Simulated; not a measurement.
# TaF3: a short molecular-dynamics run

Aim: set TaF3 (a distorted structure, 4 atoms, not relaxed) in motion for 20 steps of 0.5 fs at constant energy, with velocities drawn for 2000 K, and see how temperature, energy and positions respond.

Method: DFT PBEsol, plane waves, PAW, scalar-relativistic, no spin polarisation.

### Step 1. Starting point

The cell holds 4 atoms (F3Ta): a = 3.940 Å, b = 3.939 Å, c = 3.923 Å, α = 91.63°, β = 89.82°, γ = 92.08°.

Structure file:

```cif
data_structure
_symmetry_space_group_name_H-M 'P 1'
_symmetry_Int_Tables_number 1
_cell_length_a 3.9403
_cell_length_b 3.9393
_cell_length_c 3.9234
_cell_angle_alpha 91.626
_cell_angle_beta 89.823
_cell_angle_gamma 92.082
_cell_volume 60.84
loop_
_atom_site_label
_atom_site_type_symbol
_atom_site_fract_x
_atom_site_fract_y
_atom_site_fract_z
_atom_site_occupancy
Ta1 Ta 0.02710 0.99621 0.98967 1
F1 F 0.45748 0.00735 0.94643 1
F2 F 0.00599 0.49491 0.03201 1
F3 F 0.10135 0.96141 0.53115 1
```

### Step 2. The run

Contents of input.yaml:

```yaml
crystal:
  lattice:
    - [3.939638, -0.071545, 0.005577]
    - [-0.071545, 3.938294, -0.055721]
    - [0.005577, -0.055721, 3.92302]
  atoms:
    - { symbol: Ta, position: [0.027096, 0.996206, 0.989666] }
    - { symbol: F, position: [0.457484, 0.007347, 0.946429] }
    - { symbol: F, position: [0.005986, 0.494914, 0.032009] }
    - { symbol: F, position: [0.101352, 0.961413, 0.531148] }
kpoints:
  mp_grid: { grid: [4, 4, 4] }
magnetization:
  spin_polarized: false
scf:
  occupations: { method: fermi_dirac, width: 0.05 }
hamiltonian:
  pseudopotentials: { kind: paw }
  xc: pbesol
basis:
  ecutwfc: 420
md:
  timestep: 0.5
  n_steps: 20
  ensemble: nve
  temperature: 2000.0
  initial_velocities: maxwell_boltzmann
  seed: 977112
```

Started as:

```bash
> dft run input.yaml --threads 2 --pin off --max-ram 2560MiB --backend cpu --events-out ev --progress --plain --runs-dir out
```

Output:

```text
Warning: md: disabling space-group detection — thermal motion breaks the input geometry's symmetry, so no spatial operation reduces the k-mesh or symmetrises the density; time reversal is kept, so that k and −k are solved as one point where they differ and the mesh holds both, and exact exchange and, on two spinor components, a DFT+U term hold to it where the run has them: on two components no moment then forms, and a state that bears one, which a typed moment (crystal.atoms[].spin; refused beside efield: under a hybrid functional) reaches, can lie lower, under hf by electronvolts; crystal.symmetry.detect: false (a key that needs symmetry detection or time reversal refuses this as the deck is read) with time_reversal: false beside it drops time reversal too
Warning: RAYON_NUM_THREADS=2 ignored (pool sized by the plan → 2); use --threads N
Engine: dft, aarch64-unknown-linux-gnu
Pseudopotentials: kind: paw
Pseudopotential: Ta, paw, valence charge 13, recommended cutoff 420 eV (normal), Ta.paw
Pseudopotential: F, paw, valence charge 7, recommended cutoff 420 eV (normal), F.paw
Functional definition: PBEsol
  exchange = pbesol_x
  correlation = pbesol_c
Crystal: 4 atoms, lattice volume = 60.835 Å³
Basis set: ecut = 420 eV, 1205 PW (Γ), exchange–correlation on 54×54×54 points (8 copies of the dense FFT grid, shifted against one another)
Bands: 21, of which v1, the nominal top of the filled ones, is band 17 counted from 1 (16 counted from 0)
Symmetry: 1 space group operations
k-points: 36 of 64 (time reversal used)
Non-local potential: Ta, projectors of the file, l = 0: 3, l = 1: 2, l = 2: 2, l = 3: 1
Non-local potential: F, projectors of the file, l = 0: 2, l = 1: 2, l = 2: 1
PAW form: soft (Blöchl's): semilocal exchange-correlation on the pseudo side does not see the compensation charge
PAW frozen core: Ta, regenerated for the run's functional, and the local potential with it (the file was generated under x = pbe(κ = 0.804, μ = 0.2195149727645171), c = pbe(β = 0.06672455060314922))
PAW frozen core: F, regenerated for the run's functional, and the local potential with it (the file was generated under x = pbe(κ = 0.804, μ = 0.2195149727645171), c = pbe(β = 0.06672455060314922))
PAW one-centre angular grid: Ta, 590 points (default); XC on 64 Gauss nodes
PAW one-centre angular grid: F, 110 points (default); XC on 64 Gauss nodes
Initial density: superposition of atomic densities (neutral atoms: chi_scale 0, normalization atom), corrected by the library's trained network
Initial wavefunctions: pseudopotential atomic-orbital guess
Functional: x = pbesol(κ = 0.804, μ = 0.12345679012345678), c = pbesol(β = 0.046)
SCF iter   1: F=—  HF=-12206.605209 eV  |F-HF|=—  |Δ(HF+E_count)|=         —  Δρ=1.72e-2  dr2=1.05e-1  ethr=1.77e-3  ⟨swp⟩=6.0  Hψ=3701  notcnv=0
preconditioner: auto → LDOS  [metal: Δε(μ)=0.016 eV  Ē_g=10.718 eV  σ=0.050 eV  W_gap=0.08  n_scr=18 (ndim 8)  ℏωp=21.3 eV  f_vac=0.258  D(μ)=3.35/eV (n_scr^D=26)  β→1.0]
SCF iter   2: F=—  HF=-12206.588493 eV  |F-HF|=—  |Δ(HF+E_count)|=   1.67e-2  Δρ=9.89e-3  dr2=2.53e-2  ethr=3.10e-4  ⟨swp⟩=2.0  Hψ=1645  notcnv=0
SCF iter   3: F=—  HF=-12206.582907 eV  |F-HF|=—  |Δ(HF+E_count)|=   5.59e-3  Δρ=1.44e-3  dr2=1.14e-3  ethr=7.46e-5  ⟨swp⟩=2.0  Hψ=1335  notcnv=0
SCF iter   4: F=—  HF=-12206.583297 eV  |F-HF|=—  |Δ(HF+E_count)|=   3.89e-4  Δρ=4.27e-4  dr2=1.35e-4  ethr=3.35e-6  ⟨swp⟩=2.0  Hψ=1242  notcnv=0
SCF iter   5: F=—  HF=-12206.583387 eV  |F-HF|=—  |Δ(HF+E_count)|=   9.09e-5  Δρ=2.66e-4  dr2=5.23e-5  ethr=3.96e-7  ⟨swp⟩=2.0  Hψ=1119  notcnv=0
SCF iter   6: F=—  HF=-12206.583151 eV  |F-HF|=—  |Δ(HF+E_count)|=   2.37e-4  Δρ=1.51e-4  dr2=2.00e-5  ethr=1.54e-7  ⟨swp⟩=2.5  Hψ=1234  notcnv=0
SCF iter   7: F=—  HF=-12206.583149 eV  |F-HF|=—  |Δ(HF+E_count)|=   2.20e-6  Δρ=7.56e-5  dr2=3.33e-6  ethr=5.89e-8  ⟨swp⟩=2.3  Hψ=1237  notcnv=0
SCF iter   8: F=—  HF=-12206.583148 eV  |F-HF|=—  |Δ(HF+E_count)|=   1.04e-6  Δρ=1.59e-5  dr2=1.08e-7  ethr=9.79e-9  ⟨swp⟩=2.6  Hψ=1313  notcnv=0
SCF iter   9: F=—  HF=-12206.583148 eV  |F-HF|=—  |Δ(HF+E_count)|=   4.64e-8  Δρ=4.48e-6  dr2=1.25e-8  ethr=3.18e-10  ⟨swp⟩=2.5  Hψ=1331  notcnv=0
SCF iter  10: F=-12206.583148 eV  HF=-12206.583148 eV  |F-HF|=2.84e-10  |Δ(HF+E_count)|=   2.15e-9  Δρ=1.68e-6  dr2=1.23e-9  ethr=1.18e-11  ⟨swp⟩=4.3  Hψ=2766  notcnv=0
SCF 1 converged in 10 iterations: F = -12206.583148 eV  dr2 = 1.23e-9
md step     0: t =     0.00 fs  T =  2000.0 K  F+E_penalty+E_count = -12206.58314768 eV  E_kin = 0.775560 eV  conserved = -12205.80758768 eV  (10 SCF iters)
Initial density: handed on by an earlier stage of this run
Initial wavefunctions: those handed on with the density
iter 1 solved again at ethr=1.42e-6 eV; its pass at ethr=3.10e-3 eV (dr2=4.84e-4 eV) is discarded
SCF iter   1: F=—  HF=-12206.669961 eV  |F-HF|=—  |Δ(HF+E_count)|=         —  Δρ=1.30e-3  dr2=4.63e-4  ethr=1.42e-6  ⟨swp⟩=2.2  Hψ=4624  notcnv=0
preconditioner: auto → LDOS  [metal: Δε(μ)=0.048 eV  Ē_g=10.809 eV  σ=0.050 eV  W_gap=0.23  n_scr=18 (ndim 8)  ℏωp=21.3 eV  f_vac=0.253  D(μ)=3.39/eV (n_scr^D=26)  β→1.0]
SCF iter   2: F=—  HF=-12206.669923 eV  |F-HF|=—  |Δ(HF+E_count)|=   3.87e-5  Δρ=5.07e-4  dr2=1.14e-4  ethr=1.36e-6  ⟨swp⟩=2.0  Hψ=1337  notcnv=0
SCF iter   3: F=—  HF=-12206.669897 eV  |F-HF|=—  |Δ(HF+E_count)|=   2.53e-5  Δρ=1.65e-4  dr2=2.23e-5  ethr=3.35e-7  ⟨swp⟩=2.1  Hψ=1327  notcnv=0
SCF iter   4: F=—  HF=-12206.669620 eV  |F-HF|=—  |Δ(HF+E_count)|=   2.77e-4  Δρ=8.41e-5  dr2=4.47e-6  ethr=6.56e-8  ⟨swp⟩=2.1  Hψ=1303  notcnv=0
SCF iter   5: F=—  HF=-12206.669618 eV  |F-HF|=—  |Δ(HF+E_count)|=   2.48e-6  Δρ=3.29e-5  dr2=8.95e-7  ethr=1.31e-8  ⟨swp⟩=2.7  Hψ=1255  notcnv=0
SCF iter   6: F=—  HF=-12206.669617 eV  |F-HF|=—  |Δ(HF+E_count)|=   5.96e-7  Δρ=1.56e-5  dr2=1.47e-7  ethr=2.63e-9  ⟨swp⟩=2.5  Hψ=1255  notcnv=0
SCF iter   7: F=—  HF=-12206.669617 eV  |F-HF|=—  |Δ(HF+E_count)|=   2.45e-8  Δρ=5.75e-6  dr2=1.77e-8  ethr=4.33e-10  ⟨swp⟩=2.1  Hψ=1287  notcnv=0
SCF iter   8: F=-12206.669617 eV  HF=-12206.669617 eV  |F-HF|=1.29e-10  |Δ(HF+E_count)|=   2.22e-9  Δρ=1.14e-6  dr2=4.27e-10  ethr=1.18e-11  ⟨swp⟩=5.0  Hψ=2875  notcnv=0
SCF 2 converged in 8 iterations: F = -12206.669617 eV  dr2 = 4.27e-10
md step     1: t =     0.50 fs  T =  2222.6 K  F+E_penalty+E_count = -12206.66961694 eV  E_kin = 0.861861 eV  conserved = -12205.80775564 eV  (8 SCF iters)
iter 1 solved again at ethr=1.56e-6 eV; its pass at ethr=3.10e-3 eV (dr2=5.31e-4 eV) is discarded
SCF iter   1: F=—  HF=-12206.768930 eV  |F-HF|=—  |Δ(HF+E_count)|=         —  Δρ=1.38e-3  dr2=5.07e-4  ethr=1.56e-6  ⟨swp⟩=2.1  Hψ=4622  notcnv=0
preconditioner: auto → LDOS  [metal: Δε(μ)=0.046 eV  Ē_g=10.808 eV  σ=0.050 eV  W_gap=0.23  n_scr=18 (ndim 8)  ℏωp=21.3 eV  f_vac=0.254  D(μ)=3.38/eV (n_scr^D=26)  β→1.0]
SCF iter   2: F=—  HF=-12206.768898 eV  |F-HF|=—  |Δ(HF+E_count)|=   3.22e-5  Δρ=5.35e-4  dr2=1.28e-4  ethr=1.49e-6  ⟨swp⟩=2.0  Hψ=1336  notcnv=0
SCF iter   3: F=—  HF=-12206.768869 eV  |F-HF|=—  |Δ(HF+E_count)|=   2.91e-5  Δρ=1.76e-4  dr2=2.51e-5  ethr=3.78e-7  ⟨swp⟩=2.1  Hψ=1351  notcnv=0
SCF iter   4: F=—  HF=-12206.768557 eV  |F-HF|=—  |Δ(HF+E_count)|=   3.12e-4  Δρ=8.87e-5  dr2=5.07e-6  ethr=7.37e-8  ⟨swp⟩=2.0  Hψ=1283  notcnv=0
SCF iter   5: F=—  HF=-12206.768559 eV  |F-HF|=—  |Δ(HF+E_count)|=   2.05e-6  Δρ=3.58e-5  dr2=1.06e-6  ethr=1.49e-8  ⟨swp⟩=2.7  Hψ=1269  notcnv=0
SCF iter   6: F=—  HF=-12206.768558 eV  |F-HF|=—  |Δ(HF+E_count)|=   6.99e-7  Δρ=1.70e-5  dr2=1.71e-7  ethr=3.11e-9  ⟨swp⟩=2.4  Hψ=1247  notcnv=0
SCF iter   7: F=—  HF=-12206.768558 eV  |F-HF|=—  |Δ(HF+E_count)|=   2.79e-8  Δρ=6.19e-6  dr2=2.03e-8  ethr=5.02e-10  ⟨swp⟩=2.1  Hψ=1285  notcnv=0
SCF iter   8: F=-12206.768558 eV  HF=-12206.768558 eV  |F-HF|=1.93e-10  |Δ(HF+E_count)|=   2.72e-9  Δρ=1.19e-6  dr2=4.61e-10  ethr=1.18e-11  ⟨swp⟩=5.0  Hψ=2935  notcnv=0
SCF 3 converged in 8 iterations: F = -12206.768558 eV  dr2 = 4.61e-10
md step     2: t =     1.00 fs  T =  2477.2 K  F+E_penalty+E_count = -12206.76855833 eV  E_kin = 0.960627 eV  conserved = -12205.80793149 eV  (8 SCF iters)
iter 1 solved again at ethr=1.58e-6 eV; its pass at ethr=3.10e-3 eV (dr2=5.37e-4 eV) is discarded
SCF iter   1: F=—  HF=-12206.877486 eV  |F-HF|=—  |Δ(HF+E_count)|=         —  Δρ=1.45e-3  dr2=5.40e-4  ethr=1.58e-6  ⟨swp⟩=1.0  Hψ=3592  notcnv=0
preconditioner: auto → LDOS  [metal: Δε(μ)=0.035 eV  Ē_g=10.805 eV  σ=0.050 eV  W_gap=0.17  n_scr=18 (ndim 8)  ℏωp=21.3 eV  f_vac=0.255  D(μ)=3.40/eV (n_scr^D=26)  β→1.0]
SCF iter   2: F=—  HF=-12206.877466 eV  |F-HF|=—  |Δ(HF+E_count)|=   2.07e-5  Δρ=5.54e-4  dr2=1.40e-4  ethr=1.58e-6  ⟨swp⟩=2.0  Hψ=1332  notcnv=0
SCF iter   3: F=—  HF=-12206.877433 eV  |F-HF|=—  |Δ(HF+E_count)|=   3.24e-5  Δρ=1.87e-4  dr2=2.77e-5  ethr=4.11e-7  ⟨swp⟩=2.1  Hψ=1366  notcnv=0
SCF iter   4: F=—  HF=-12206.877101 eV  |F-HF|=—  |Δ(HF+E_count)|=   3.32e-4  Δρ=9.24e-5  dr2=5.67e-6  ethr=8.14e-8  ⟨swp⟩=2.0  Hψ=1298  notcnv=0
SCF iter   5: F=—  HF=-12206.877101 eV  |F-HF|=—  |Δ(HF+E_count)|=   3.78e-7  Δρ=3.93e-5  dr2=1.24e-6  ethr=1.67e-8  ⟨swp⟩=2.7  Hψ=1284  notcnv=0
SCF iter   6: F=—  HF=-12206.877100 eV  |F-HF|=—  |Δ(HF+E_count)|=   6.28e-7  Δρ=1.84e-5  dr2=1.97e-7  ethr=3.66e-9  ⟨swp⟩=2.4  Hψ=1256  notcnv=0
SCF iter   7: F=—  HF=-12206.877100 eV  |F-HF|=—  |Δ(HF+E_count)|=   3.15e-8  Δρ=6.56e-6  dr2=2.27e-8  ethr=5.80e-10  ⟨swp⟩=2.1  Hψ=1269  notcnv=0
SCF iter   8: F=-12206.877100 eV  HF=-12206.877100 eV  |F-HF|=2.46e-10  |Δ(HF+E_count)|=   2.88e-9  Δρ=1.27e-6  dr2=5.18e-10  ethr=1.18e-11  ⟨swp⟩=3.0  Hψ=3464  notcnv=0
SCF 4 converged in 8 iterations: F = -12206.877100 eV  dr2 = 5.18e-10
md step     3: t =     1.50 fs  T =  2756.7 K  F+E_penalty+E_count = -12206.87710017 eV  E_kin = 1.068994 eV  conserved = -12205.80810581 eV  (8 SCF iters)
iter 1 solved again at ethr=1.63e-6 eV; its pass at ethr=3.10e-3 eV (dr2=5.55e-4 eV) is discarded
SCF iter   1: F=—  HF=-12206.992736 eV  |F-HF|=—  |Δ(HF+E_count)|=         —  Δρ=1.52e-3  dr2=5.63e-4  ethr=1.63e-6  ⟨swp⟩=1.0  Hψ=3577  notcnv=0
preconditioner: auto → LDOS  [metal: Δε(μ)=0.022 eV  Ē_g=10.801 eV  σ=0.050 eV  W_gap=0.11  n_scr=18 (ndim 8)  ℏωp=21.3 eV  f_vac=0.255  D(μ)=3.46/eV (n_scr^D=32)  β→1.0]
SCF iter   2: F=—  HF=-12206.992725 eV  |F-HF|=—  |Δ(HF+E_count)|=   1.04e-5  Δρ=5.66e-4  dr2=1.46e-4  ethr=1.63e-6  ⟨swp⟩=2.0  Hψ=1332  notcnv=0
SCF iter   3: F=—  HF=-12206.992694 eV  |F-HF|=—  |Δ(HF+E_count)|=   3.17e-5  Δρ=1.94e-4  dr2=2.95e-5  ethr=4.28e-7  ⟨swp⟩=2.2  Hψ=1371  notcnv=0
SCF iter   4: F=—  HF=-12206.992355 eV  |F-HF|=—  |Δ(HF+E_count)|=   3.38e-4  Δρ=9.66e-5  dr2=6.30e-6  ethr=8.66e-8  ⟨swp⟩=2.0  Hψ=1297  notcnv=0
SCF iter   5: F=—  HF=-12206.992355 eV  |F-HF|=—  |Δ(HF+E_count)|=   7.52e-7  Δρ=4.28e-5  dr2=1.43e-6  ethr=1.85e-8  ⟨swp⟩=2.7  Hψ=1206  notcnv=0
SCF iter   6: F=—  HF=-12206.992353 eV  |F-HF|=—  |Δ(HF+E_count)|=   2.06e-6  Δρ=1.97e-5  dr2=2.22e-7  ethr=4.22e-9  ⟨swp⟩=2.4  Hψ=1258  notcnv=0
SCF iter   7: F=—  HF=-12206.992353 eV  |F-HF|=—  |Δ(HF+E_count)|=   3.32e-8  Δρ=7.02e-6  dr2=2.58e-8  ethr=6.52e-10  ⟨swp⟩=2.0  Hψ=1260  notcnv=0
SCF iter   8: F=-12206.992353 eV  HF=-12206.992353 eV  |F-HF|=3.11e-10  |Δ(HF+E_count)|=   3.39e-9  Δρ=1.34e-6  dr2=5.60e-10  ethr=1.18e-11  ⟨swp⟩=3.0  Hψ=3474  notcnv=0
SCF 5 converged in 8 iterations: F = -12206.992353 eV  dr2 = 5.60e-10
md step     4: t =     2.00 fs  T =  3053.5 K  F+E_penalty+E_count = -12206.99235262 eV  E_kin = 1.184082 eV  conserved = -12205.80827106 eV  (8 SCF iters)
iter 1 solved again at ethr=9.74e-10 eV; its pass at ethr=3.10e-3 eV (dr2=3.31e-7 eV) is discarded
SCF iter   1: F=—  HF=-12207.111845 eV  |F-HF|=—  |Δ(HF+E_count)|=         —  Δρ=5.91e-5  dr2=3.40e-7  ethr=9.74e-10  ⟨swp⟩=2.5  Hψ=2908  notcnv=0
preconditioner: auto → LDOS  [metal: Δε(μ)=0.008 eV  Ē_g=10.800 eV  σ=0.050 eV  W_gap=0.04  n_scr=18 (ndim 8)  ℏωp=21.3 eV  f_vac=0.258  D(μ)=3.53/eV (n_scr^D=32)  β→1.0]
SCF iter   2: F=—  HF=-12207.111526 eV  |F-HF|=—  |Δ(HF+E_count)|=   3.19e-4  Δρ=2.64e-5  dr2=1.29e-7  ethr=9.74e-10  ⟨swp⟩=3.2  Hψ=1794  notcnv=0
SCF iter   3: F=—  HF=-12207.111526 eV  |F-HF|=—  |Δ(HF+E_count)|=   5.19e-9  Δρ=1.03e-5  dr2=1.54e-8  ethr=3.79e-10  ⟨swp⟩=2.5  Hψ=1328  notcnv=0
SCF iter   4: F=-12207.111526 eV  HF=-12207.111526 eV  |F-HF|=1.12e-9  |Δ(HF+E_count)|=   5.31e-9  Δρ=2.36e-6  dr2=2.00e-9  ethr=1.18e-11  ⟨swp⟩=4.1  Hψ=2743  notcnv=0
SCF 6 converged in 4 iterations: F = -12207.111526 eV  dr2 = 2.00e-9
md step     5: t =     2.50 fs  T =  3360.4 K  F+E_penalty+E_count = -12207.11152634 eV  E_kin = 1.303104 eV  conserved = -12205.80842210 eV  (4 SCF iters)
SCF iter   1: F=—  HF=-12207.232019 eV  |F-HF|=—  |Δ(HF+E_count)|=         —  Δρ=5.71e-5  dr2=2.29e-7  ethr=9.99e-9  ⟨swp⟩=3.1  Hψ=1932  notcnv=0
preconditioner: auto → LDOS  [metal: Δε(μ)=0.034 eV  Ē_g=10.766 eV  σ=0.050 eV  W_gap=0.17  n_scr=18 (ndim 8)  ℏωp=21.3 eV  f_vac=0.259  D(μ)=3.59/eV (n_scr^D=32)  β→1.0]
SCF iter   2: F=—  HF=-12207.232019 eV  |F-HF|=—  |Δ(HF+E_count)|=   3.21e-8  Δρ=2.37e-5  dr2=7.68e-8  ethr=6.75e-10  ⟨swp⟩=2.2  Hψ=1457  notcnv=0
```

(Continued in part 2 of 2.)

The run behind this (4 atoms in its input) took 58 s on 2 threads of Arm Neoverse N1. The host was shared, so the time is rough. The program was a development build.
